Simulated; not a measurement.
Theory: DFT PBE, scalar-relativistic, plane waves, PAW, and for the lanthanide a 4f-in-core norm-conserving potential. All cells share a 690 eV cutoff and Γ-centred k meshes spaced about 0.3 Å⁻¹ or finer (0.25 for metals, 2π included). Collinear spin where magnetic atoms keep a moment.

These are static total energies at zero pressure.

Two relaxed structures of HoMoN2:

A. (no moments)

```
Ho Mo N
1.0
     3.98913    0.00000    0.00000
     0.00000    3.98913    0.00000
     0.00000    0.00000    3.21313
Ho Mo N
1 1 2
Direct
  0.50000 0.50000 0.00000
  0.00000 0.00000 0.50000
  0.50000 0.00000 0.50000
  0.00000 0.50000 0.50000
```

B. (no moments)

```
Ho Mo N
1.0
     2.99080    0.00000    0.00000
    -1.49540    2.59011    0.00000
     0.00000    0.00000   12.12024
Ho Mo N
2 2 4
Direct
  0.00000 0.00000 0.00000
  0.00000 0.00000 0.50000
  0.00000 0.00000 0.25000
  0.00000 0.00000 0.75000
  0.33333 0.66667 0.14431
  0.33333 0.66667 0.35569
  0.66667 0.33333 0.64431
  0.66667 0.33333 0.85569
```

Question: Which form is favoured at zero pressure, and by what margin per atom?

Answer: A is lower, by 241 meV/atom. A has space group P4/mmm (No. 123), 12.8 Å³/atom and no gap on its mesh; B has space group P6_3/mmc (No. 194), 11.7 Å³/atom and no gap. Counting N atoms around Ho and Mo (those within 1.25 times the shortest such distance or 1.15 times the sum of covalent radii), A has Ho 8, Mo 4 and B has Ho 6, Mo 6. The lower one is the more open, so pressure narrows the difference. Both come from trial cells of a structure search.

Trial moments fell under 0.15 μB along the way in P4/mmm and P6_3/mmc; another start might hold them. A has imaginary phonons (to 78i cm⁻¹ on its k mesh, which matters in a metal), so it may be a saddle point. A kick in its own cell came back all the same. Other cells relaxed within their symmetry can be saddle points.

The lanthanide is trivalent by construction, without f bands, f moments or other valences.

Wall times, where recorded: PBE cell relaxation (4 runs, 4 to 8 atoms), 38 s to 5.2 min each on one thread; PBE phonon run, 15 min on 3 threads. They ran on Arm Neoverse V2. Launch command of the longest: `dft run input.yaml --threads 3 --pin off --max-ram 8448MiB --backend cpu --events-out ev --progress --plain --runs-dir out`. This isn't a like-for-like benchmark. The hosts were shared, so the times are rough. The program was a development build.
